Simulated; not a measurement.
# Is this Zn₃Se₂S stable against decomposition?

These are results of DFT PBE, scalar-relativistic, plane waves, PAW, not measurements. Settings: cutoff 420 eV, Γ-centred meshes spaced at most about 0.3 Å⁻¹ (2π included), Gaussian smearing. No spin polarisation.

Formation energies are uncorrected and refer to the elements' standard structures at the same level.

Temperature and zero-point effects are left out. The reference forms of S and Se are held partly by dispersion forces, which this level lacks.

The competitors are the elements and 5 reference phases of this chemical system (from databases or known types: Zn2SeS, ZnS, ZnS2, ZnSe, ZnSe2), relaxed at the same level; other known phases may be missing.

The candidate was reached from: Se and S ordered on wurtzite sites.

```
CELL_PARAMETERS angstrom
3.98002 0.00000 0.00000
-1.99001 3.44679 0.00000
0.00000 0.00000 19.60886
ATOMIC_POSITIONS crystal
Zn 0.33333 0.66667 0.99705
Zn 0.33333 0.66667 0.34000
Zn 0.33333 0.66667 0.66851
Zn 0.66667 0.33333 0.16851
Zn 0.66667 0.33333 0.49705
Zn 0.66667 0.33333 0.84000
Se 0.33333 0.66667 0.12402
Se 0.33333 0.66667 0.79503
Se 0.66667 0.33333 0.29503
Se 0.66667 0.33333 0.62401
S 0.33333 0.66667 0.46039
S 0.66667 0.33333 0.96039
```

The lowest competing mixture at this composition:

```json
{"phase": "ZnS", "space group": "F-43m (No. 216)", "source": "COD", "share of atoms": "0.3333", "ΔE_f (eV/atom)": "-0.822"}
{"phase": "ZnSe", "space group": "F-43m (No. 216)", "source": "Materials Project", "share of atoms": "0.6667", "ΔE_f (eV/atom)": "-0.713"}
```

Q: What are the hull's energy here, the candidate's formation energy and its margin?

A: The hull lies at -0.749 eV/atom, the weighted sum of the last column. The candidate has -0.735 eV/atom, which is 14 meV/atom above it (15 meV/atom from unrounded values). The candidate matches no cell in the subsets of the Crystallography Open Database and the Materials Project at hand. Such a margin is small enough for a metastable phase. Whether it is a true minimum wasn't tested by phonons.
